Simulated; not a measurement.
# N started in the widest void in wurtzite AlN, 97 atoms, charge +1

All numbers come from an electronic-structure code (PAW, plane waves, no spin–orbit coupling) at the single k point (¼, ¼, ¼) without its symmetry partners. The atoms were relaxed with PBEsol in a fixed cell; other functionals are single points on those atoms unless said otherwise. The valence top and gap of the host come from its small cell on a dense mesh, with the band extrema sought between the mesh points, lined up by the mean potential, PBEsol gap 4.09 eV, HSE06 gap 5.54 eV. The charge correction uses an assumed dielectric constant of 8.5.

Relaxed structure:

```
CELL_PARAMETERS angstrom
9.34145 0.00000 0.00000
0.00000 10.78657 0.00000
0.00000 0.00000 9.96706
ATOMIC_POSITIONS crystal
Al 0.16648 0.08345 0.24892
Al 0.16938 0.07963 0.74840
Al 0.00122 0.33250 0.24392
Al 0.02050 0.31665 0.76221
Al 0.49728 0.08345 0.24891
Al 0.49440 0.07964 0.74841
Al 0.33187 0.33413 0.25064
Al 0.33188 0.33456 0.74771
Al 0.16541 0.58481 0.24815
Al 0.16468 0.58394 0.74752
Al 0.99913 0.83521 0.24685
Al 0.00132 0.83886 0.74712
Al 0.83187 0.08291 0.25002
Al 0.83188 0.08253 0.74808
Al 0.66254 0.33250 0.24394
Al 0.64325 0.31666 0.76219
Al 0.49833 0.58481 0.24815
Al 0.49905 0.58395 0.74753
Al 0.33187 0.83362 0.24752
Al 0.33186 0.83087 0.74738
Al 0.83188 0.58988 0.23908
Al 0.83188 0.61089 0.75042
Al 0.66463 0.83521 0.24685
Al 0.66244 0.83886 0.74712
Al 0.99902 0.16728 0.49725
Al 0.99935 0.16268 0.00216
Al 0.33190 0.16786 0.49844
Al 0.33189 0.16717 0.99892
Al 0.16376 0.41767 0.49755
Al 0.16825 0.41829 0.00140
Al 0.99903 0.67041 0.49468
Al 0.00091 0.66822 0.99635
Al 0.66478 0.16729 0.49725
Al 0.66445 0.16268 0.00215
Al 0.50004 0.41768 0.49753
Al 0.49556 0.41829 0.00142
Al 0.33189 0.66724 0.49741
Al 0.33189 0.66692 0.99776
Al 0.16631 0.91787 0.49664
Al 0.16626 0.91643 0.99831
Al 0.83192 0.42494 0.46106
Al 0.83190 0.41567 0.99664
Al 0.66477 0.67040 0.49468
Al 0.66289 0.66822 0.99635
Al 0.49749 0.91788 0.49663
Al 0.49753 0.91643 0.99831
Al 0.83189 0.91792 0.49712
Al 0.83189 0.91683 0.99763
N 0.99867 0.16524 0.19093
N 0.00264 0.16026 0.68875
N 0.33188 0.16829 0.18952
N 0.33189 0.16807 0.68980
N 0.16683 0.41818 0.19051
N 0.16318 0.41608 0.68972
N 0.00087 0.66908 0.18529
N 0.00265 0.67359 0.68676
N 0.66510 0.16524 0.19093
N 0.66115 0.16026 0.68875
N 0.49693 0.41818 0.19053
N 0.50056 0.41610 0.68970
N 0.33187 0.66711 0.18854
N 0.33188 0.66463 0.68816
N 0.16603 0.91760 0.18853
N 0.16847 0.91629 0.68742
N 0.83189 0.41842 0.19060
N 0.83187 0.36967 0.72689
N 0.66290 0.66908 0.18530
N 0.66111 0.67358 0.68677
N 0.49772 0.91760 0.18854
N 0.49531 0.91629 0.68741
N 0.83188 0.91736 0.18821
N 0.83188 0.91708 0.68830
N 0.16604 0.08474 0.43917
N 0.16614 0.08292 0.93907
N 0.99897 0.33376 0.43578
N 0.00289 0.33082 0.94800
N 0.49775 0.08475 0.43916
N 0.49762 0.08292 0.93908
N 0.33188 0.33497 0.44141
N 0.33189 0.33381 0.93841
N 0.16444 0.58424 0.43921
N 0.16546 0.58310 0.93790
N 0.99922 0.83647 0.43742
N 0.99884 0.83460 0.93756
N 0.83189 0.08480 0.44042
N 0.83189 0.08389 0.93891
N 0.66482 0.33379 0.43579
N 0.66089 0.33082 0.94799
N 0.49932 0.58424 0.43920
N 0.49832 0.58310 0.93791
N 0.33188 0.83349 0.43806
N 0.33188 0.83273 0.93815
N 0.83189 0.59410 0.42675
N 0.83189 0.58360 0.93631
N 0.66455 0.83646 0.43742
N 0.66492 0.83459 0.93756
N 0.83196 0.46287 0.64814
```

Chemical potentials μ are those of reference phases of the elements at zero temperature by the same functional (the usual solids, diamond for C, grey Sn, and the molecules H2, N2, O2, F2, Cl2, Br2 and S8).

| functional | E(defect) − E(host) − Σ nμ + q·E_VBM (eV) | monopole (eV) | alignment (eV) | formation energy at E_F = VBM (eV) | moment (μB) | wall time, shared host |
| --- | --- | --- | --- | --- | --- | --- |
| PBEsol | 2.89 | 0.24 | 0.01 | 3.14 | 2.0 | 30 s on NVIDIA GB300 (relaxation) |

**Question.** Estimate the formation energy and moment that HSE06 gives on these atoms.

**Answer.** 2.62 eV at E_F = VBM (2.36 eV before the monopole term 0.24 eV and the alignment 0.02 eV), moment 2.0 μB.

HSE06 one-electron levels near the gap (the ten most localised at most), from the host's valence top, not corrected for the charge's images:

```csv
level (eV),spin,filling,atoms sharing it,element of the atom with most weight
-0.29,down,1.00,50.6,spread
-0.25,up,1.00,52.9,spread
-0.24,down,1.00,54.6,spread
-0.15,up,1.00,49.4,spread
-0.14,down,1.00,51.5,spread
0.18,up,1.00,5.8,N
0.29,up,1.00,6.1,N
3.36,down,0.00,3.6,N
3.38,down,0.00,3.4,N
```

PBEsol tends to spread a hole over several anions where a hybrid would trap it on one, and single points on PBEsol atoms lack that distortion.

All elements are taken at their own reference at once; growth conditions shift these energies, within the limits that competing phases set.

One k point and a cell of this size can leave errors of several tenths of an eV in such numbers.
